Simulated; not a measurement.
## GdCl3 (ReO3-type structure)

Level of theory: DFT, PBEsol, scalar-relativistic, collinear spin; plane waves to 420 eV with PAW datasets, Γ-centred 6×6×6 mesh, 0.05 eV Gaussian smearing. The datasets are the program's generated set soft_2.

```xyz
4
Lattice="5.2825 0.0000 0.0000 0.0000 5.2825 0.0000 0.0000 0.0000 5.2825" Properties=species:S:1:pos:R:3 pbc="T T T"
Gd    0.0000    0.0000    0.0000
Cl    2.6413    0.0000    0.0000
Cl    0.0000    0.0000    2.6413
Cl    0.0000    2.6413    0.0000
```

This is a trial structure; measured cells of the compound in the Crystallography Open Database are in space group P63/m. The ideal cubic cell shuts out tilts of the octahedra, which such structures often take.

Magnetic state: ferromagnetic, site spin moments Gd 6.87 μB.

The run above is the reference. The same cell was run again with other input settings; several of them aren't fit for production, so the rows show the settings' effect and aren't properties of the material.

| keys changed | outcome | ΔE (meV/atom) | P (GPa) | gap on the mesh (eV) | cell moment (μB) | largest force component (eV/Å) | SCF iterations | rough core-seconds | new warnings |
| --- | --- | --- | --- | --- | --- | --- | --- | --- | --- |
| none (reference) | converged | 0.0 | 0.0 | 2.57 | 7.00 | 0.000 | – | – | – |
| hamiltonian.dispersion: "d3bjatm"; scf.occupations.width: 0.05 → 0.1 | converged | – | -0.7 | 2.57 | 7.00 | 0.000 | 11 | 25 | – |
| scf.lower_state_search: "standard"; scf.n_extra_bands: 2 | refused | – | – | – | – | – | 0 | 0.26 | – |
| kpoints.mp_grid.shift: [0.5, 0.5, 0.5]; basis.ecutwfc: 420 → "36.7 Ry" | converged | -0.4 | 0.0 | 2.62 | 7.00 | 0.000 | 11 | 17 | – |
| scf.mixing.algorithm: "broyden"; scf.mixing.beta: 0.7; hamiltonian.dispersion: "d3bjatm" | converged | – | -0.7 | 2.57 | 7.00 | 0.000 | 13 | 30 | stability check not made |
| scf.occupations.method: "gaussian" → "cold"; scf.occupations.width: 0.05 → 0.3 | converged | 0.0 | 0.0 | 2.57 | 7.00 | 0.000 | 13 | 30 | stability check not made |
| scf.mixing.algorithm: "anderson"; scf.mixing.beta: 0.3; scf.mixing.ndim: 4 | converged | 0.0 | 0.0 | 2.57 | 7.00 | 0.000 | 16 | 40 | stability check not made |

ΔE is the energy with the smearing extrapolated to zero. It is left out where the change alters the Hamiltonian or the spin treatment. The varied runs start from atomic densities (corrected by the program's trained start where that serves), with the default search for lower states unless a row changes it, while the reference went on from a saved state, so a magnet may end in another state whatever the setting.

- Message for «scf.lower_state_search: "standard"; scf.n_extra_bands: 2»: inconsistent input (scf.n_extra_bands): n_bands = 22 cannot host the net starting moment |Σ_I m_I| = 7.0000 μB: with N_el = 39 the majority spin channel must hold (N_el + |M|)/2 = 23.0000 electrons at no more than one per band — at least 23 bands (22 bands cap the reachable moment at 2·n_bands − N_el = 5.0000 μB); …

(1) What happens with these changes: scf.mixing.preconditioner: "kerker"; accuracy: "low"; hamiltonian.xc: "pbesol" → "pbe"?

Answer:

(1) outcome converged, P (GPa) 1.5, gap on the mesh (eV) 2.60, cell moment (μB) 7.00, largest force component (eV/Å) 0.000, SCF iterations 13, rough core-seconds 27.

The pair part of a dispersion correction pulls inward (a three-body part mostly pushes out), and in metals and ionic crystals with large ions it often overbinds.

Of the reference: Semilocal functionals without a U place occupied f levels too high and empty ones too low, so gaps that touch them come out too small. No spin–orbit coupling, a notable omission for heavy elements. The program warned that the potential is rough where the density is thin (voids or gaps), so long spacings are poorly fixed. Site moments are of spin, integrated over atomic spheres. Only parallel moments were tried, so the real magnetic order may be another.
